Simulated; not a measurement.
**A plane-wave run on La2SO2**

Input file of the program:

```yaml
crystal:
  lattice:
    - [2.018514, 3.496166, 0.0]
    - [-2.018514, 3.496166, 0.0]
    - [0.0, 0.0, 7.066288]
  atoms:
    - { symbol: La, position: [0.3333, 0.3334, 0.29] }
    - { symbol: La, position: [0.6667, 0.6666, 0.71] }
    - { symbol: O, position: [0.3333, 0.3334, 0.62] }
    - { symbol: O, position: [0.6667, 0.6666, 0.38] }
    - { symbol: S, position: [0.0, 0.0, 0.0] }
  symmetry: { tolerance: 0.0003 }
kpoints:
  mp_grid: { grid: [6, 6, 4], shift: [0, 0, 0] }
  band_path:
    path:
      - [0.0, 0.0, 0.0]
      - [0.49999992, 0.50000003, 0.0]
      - [0.33333328, 0.66666677, 0.0]
      - [0.0, 0.0, 0.0]
      - [0.0, 0.0, 0.5]
      - [0.49999992, 0.50000003, 0.5]
      - [0.33333328, 0.66666677, 0.5]
      - [0.0, 0.0, 0.5]
      - [0.49999992, 0.50000003, 0.5]
      - [0.49999992, 0.50000003, 0.0]
      - [0.33333328, 0.66666677, 0.5]
    npoints: 1
magnetization:
  spin_polarized: false
scf:
  occupations: { method: gaussian, width: 0.0965 }
hamiltonian:
  pseudopotentials: { kind: paw }
  xc: r2scanh
basis:
  ecutwfc: 500
  fft_grid_basis: typed
output:
  forces: true
  stress: true
  eigenvalues: true
  bader: true
  populations: true
  elf: true
  write_potential: true
  volumetric_format: npy
  dos:
    e_range: [-12, 8]
    de: 0.05
    projected: { site_lists: { La: [La], O: [O], S: [S] } }
  write_density: true
```

Command:

```sh
dft run input.yaml --threads 2 --pin off --max-ram 5120MiB --backend cpu --events-out ev --progress --plain --runs-dir out
```

Output (shortened):

```
Warning: the atoms were moved onto the symmetric positions of the space group found under crystal.symmetry.tolerance 3.0e-4 (fractional; no operation is sought that the atoms, as they stand in a round, miss by more than twice it, and no atom is moved by as much as it), and the run uses the moved positions.
Warning: output.stress: scf.convergence.dr2_threshold = 1e-7 eV (the SCF's general default) is looser than the 5e-10 eV advised for a printed stress (1e-10 eV for each atom of the cell: 5).
Warning: output.stress: scf.exx.energy_threshold = 1e-6 eV is looser than the 5e-8 eV advised for a stress under a hybrid functional (1e-8 eV for each atom of the cell: 5). Every SCF of the exchange loop can meet its threshold on dr2 while the loop round them stops early: no threshold on dr2 bounds what that leaves in the stress. Set scf.exx.energy_threshold to 5e-8 eV or tighter.
La: projections on atomic orbitals take those of the free atom [Kr 4d10] 4f0 5s2 5p6 5d1 6s2, of charge +0.00 (hamiltonian.pseudopotentials.projection_atoms); the dataset's partial waves leave at most 1.9e-5 of an orbital's norm unspanned inside its sphere
Pseudopotentials: kind: paw
Pseudopotential: La, paw, valence charge 11, recommended cutoff 500 eV (meta_gga), La.paw
Pseudopotential: O, paw, valence charge 6, recommended cutoff 500 eV (meta_gga), O.paw
Pseudopotential: S, paw, valence charge 6, recommended cutoff 500 eV (meta_gga), S.paw
Functional definition: r2SCANh
  exchange = (1 - a)*r2scan_x(k0 = k0, k1 = k1, a1 = a1) + a*exact_x
  correlation = r2scan_c
Crystal: 5 atoms, lattice volume = 99.734 Å³
Basis set: ecut = 500 eV, 2539 PW (Γ), exchange–correlation on 120×120×216 points (64 copies of the dense FFT grid, shifted against one another)
Bands: 25, of which v1, the nominal top of the filled ones, is band 20 counted from 1 (19 counted from 0)
Symmetry: 12 space group operations
Space group: P-3m1 (ITA 164), of the structure as read, at distance tolerance 1.4e-3 Å
k-points: 24 of 144
Initial density: superposition of atomic densities (neutral atoms: chi_scale 0, normalization atom), corrected by the library's trained network
Functional: x = r2scan, c = r2scan; τ floored in thin density (d = 2e-4 eV/Å³), warm-up for x = 0.9 r2scan + 0.1 exact, c = r2scan; τ floored in thin density (d = 2e-4 eV/Å³)
SCF iter   1: F=—  Δρ=1.14e-2  dr2=1.74e-1  dr2_τ=1.56e-1
SCF iter   2: F=—  Δρ=1.03e-2  dr2=7.26e-2  dr2_τ=1.53e-2  defer=1
SCF iter   3: F=—  Δρ=2.61e-3  dr2=4.97e-3  dr2_τ=4.68e-4  defer=15
SCF iter   4: F=—  Δρ=1.08e-3  dr2=8.65e-4  dr2_τ=9.76e-5  defer=2
SCF iter   5: F=-14584.3415 eV  Δρ=3.78e-4  dr2=7.67e-5  dr2_τ=9.15e-6  defer=5
SCF iter   1: F=—  Δρ=3.30e-3  dr2=2.07e-2  dr2_τ=6.14e-4
SCF iter   2: F=—  Δρ=7.67e-4  dr2=2.89e-4  dr2_τ=3.18e-5  defer=3
SCF iter   3: F=—  Δρ=3.61e-4  dr2=1.70e-4  dr2_τ=7.58e-6  defer=7
SCF iter   4: F=—  Δρ=9.73e-5  dr2=7.73e-6  dr2_τ=6.28e-7  defer=8
SCF iter   5: F=—  Δρ=3.89e-5  dr2=1.21e-6  dr2_τ=1.20e-7  defer=15
SCF iter   6: F=-14583.8999 eV  Δρ=9.15e-6  dr2=6.44e-7  dr2_τ=9.87e-9  defer=26
hybrid outer 1: dexx = +2.289e-3 eV, tail = 4.18e-6 eV
SCF iter   1: F=—  Δρ=7.78e-6  dr2=4.87e-8  dr2_τ=8.13e-9
SCF iter   2: F=—  Δρ=4.48e-6  dr2=1.02e-8  dr2_τ=1.60e-9  defer=1
SCF iter   3: F=—  Δρ=1.79e-6  dr2=4.37e-9  dr2_τ=3.59e-10  defer=4
SCF iter   4: F=-14583.8998 eV  Δρ=1.25e-6  dr2=1.98e-9  dr2_τ=1.08e-10  defer=85
hybrid outer 2: dexx = +6.048e-8 eV, tail = 4.46e-9 eV, Δε = 8.56e-4 eV (about 4.18e-5 eV left of the loop's levels), ΔF = 6.45e-4 eV/Å (tail 4.49e-4)
Free energy (F): -14583.8998 eV
Frozen-core exchange: fock
Harris-Foulkes:  -14583.8998 eV  (|F-HF|=1.64e-9)
Internal energy: -14583.8998 eV  (E = F + TS)
E sigma→0 (E₀):  -14583.8998 eV
Fermi energy:    10.1907 eV
--- Per-component energies (eV) ---
  E_band       = -110.9362
  E_kinetic    = 846.9609
  E_local      = -1679.8549  (includes V_loc(G=0)·N_el)
  E_nonlocal   = 310.4296
  E_hartree    = 621.1684
  E_xc         = -461.5020
  E_vxc        = -571.8231  (∫ρ·V_xc dr)
  E_exx        = -44.4602  (= α·E_x^exact, valence–valence)
  E_paw        = -11805.6893  (= ΣΔE_a)
  E_vpaw       = -199.6009  (= ΣTr[D̂ρ^β])
  E_aug_tail   = 0.0020  (compensation charges beyond the density's cutoff)
  E_vtau       = 29.5349  (kinetic-family band-sum trace: ∫τ·v_τ [+ j·A + Jᵃ·Aᵃ] dr)
  E_ewald      = -2370.7646
  E_core_change = -0.1897  (= ΣΔE_core)
  E_smearing   =  0.0000  (= −TS)
--- Forces (eV/Å), atoms counted from 1 ---
  atom   1  La     0.0000     0.0000    -1.2268
  atom   2  La     0.0000     0.0000     1.2268
  atom   3  O      0.0000     0.0000     0.2633
  atom   4  O      0.0000     0.0000    -0.2633
  atom   5  S      0.0000     0.0000     0.0000
--- Stress (GPa, compression-positive) ---
        1.3695       0.0000       0.0000
        0.0000       1.3695       0.0000
        0.0000       0.0000       0.3658
  P = ⅓ Tr σ = 1.0349 GPa (10.349 kbar)
--- Löwdin populations: 5 sites ---
  site symbol       q [e]
     0     La     10.0866
     1     La     10.0866
     2      O      6.6017
     3      O      6.6017
     4      S      6.5281
  spilling = 0.0024 (of n_electrons = 40.0000)
--- Bader charges: 5 sites ---
  site symbol  charge [e]  shift [e]
     0     La      2.0917     0.0002
     1     La      2.0917     0.0002
     2      O     -1.3934     0.0002
     3      O     -1.3933     0.0002
     4      S     -1.3966     0.0000
```

Origin: a known structure type with other elements, at an estimated volume, so it need not be a known compound. Caveats: the exchange threshold is loose for a stress; the SCF threshold is loose for a stress.

Run time, from the program's own first density: 7.6 min on 2 threads of Arm Neoverse V1, on a shared host, peak memory 4.1 GiB.
